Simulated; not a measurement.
**CaC2**

Level of theory: DFT, PBE, scalar-relativistic, no spin polarisation; plane waves to 420 eV with PAW datasets, 12×12×12 k-mesh, Gaussian smearing of 0.05 eV; PAW files: the program's generated set soft_2.

```xyz
3
Lattice="-1.9450 1.9450 3.1958 1.9450 -1.9450 3.1958 1.9450 1.9450 -3.1958" Properties=species:S:1:pos:R:3 pbc="T T T"
Ca    0.0000    0.0000    0.0000
C     0.0000    0.0000    2.5656
C     0.0000    0.0000    3.8260
```

This is a trial structure; measured cells of the compound in the Crystallography Open Database are in space group P-1.

The run above is the reference. The same cell was run again with other input settings; several of them aren't fit for production, so the rows show the settings' effect and aren't properties of the material.

| keys changed | outcome | ΔE (meV/atom) | P (GPa) | gap on the mesh (eV) | cell moment (μB) | largest force component (eV/Å) | SCF iterations | rough core-seconds | new warnings |
| --- | --- | --- | --- | --- | --- | --- | --- | --- | --- |
| none (reference) | converged | 0.0 | 0.0 | 1.36 | – | 0.001 | – | – | – |
| scf.n_extra_bands: 16; kpoints.mp_grid.shift: [0.5, 0.5, 0.5] | converged | 0.0 | 0.0 | 1.45 | – | 0.002 | 6 | 8 | – |
| scf.occupations.method: "gaussian" → "fermi_dirac"; scf.occupations.width: 0.05 → 0.005; hamiltonian.xc: "pbe" → "lda"; scf.algorithm: "density_mixing" | converged | – | -5.3 | 1.21 | – | 0.404 | 6 | 4 | – |
| basis.ecutwfc: 420 → "300 eV"; scf.eigensolver.kind: "davidson"; scf.n_extra_bands: 32 | converged | 97.2 | 0.4 | 1.36 | – | 0.289 | 6 | 6 | cutoff below recommended |
| hamiltonian.xc: "pbe" → "pbesol"; scf.occupations.width: 0.05 → 0.15 | converged | – | -2.3 | 1.24 | – | 0.080 | 6 | 4 | – |
| scf.mixing.preconditioner: "none" | converged | 0.0 | 0.0 | 1.36 | – | 0.001 | 7 | 4 | – |
| scf.initial_density.chi_scale: 0.1 | converged | 0.0 | 0.0 | 1.36 | – | 0.001 | 7 | 4 | – |

These changes also left energy (to 0.1 meV/atom), pressure, gap, moment and forces as in the reference: scf.initial_density.chi_scale: 0.3; scf.n_extra_bands: 32 | scf.algorithm: "density_mixing".

ΔE is the energy with the smearing extrapolated to zero. It is left out where the change alters the Hamiltonian or the spin treatment. The varied runs start from atomic densities (corrected by the program's trained start where that serves), with the default search for lower states unless a row changes it.

(1) What happens with these changes: kpoints.mp_grid.shift: [0.5, 0.5, 0.5]?

Answer:

(1) outcome converged, ΔE (meV/atom) 0.0, P (GPa) 0.0, gap on the mesh (eV) 1.45, largest force component (eV/Å) 0.001, SCF iterations 7, rough core-seconds 4.

Changing scf.mixing.preconditioner only steers the path to self-consistency, so the energy stays within 0.5 meV/atom.

Changing scf.initial_density.chi_scale only steers the path to self-consistency, so the energy stays within 0.5 meV/atom.

Changing scf.algorithm only steers the path to self-consistency, so the energy stays within 0.5 meV/atom.

Of the reference: Kohn–Sham gaps of semilocal functionals lie under measured ones, often by a third or more.

Hardware used for the timed runs behind this: 2 threads of Arm Neoverse V2. The hosts were shared with other jobs. The program was a development build.
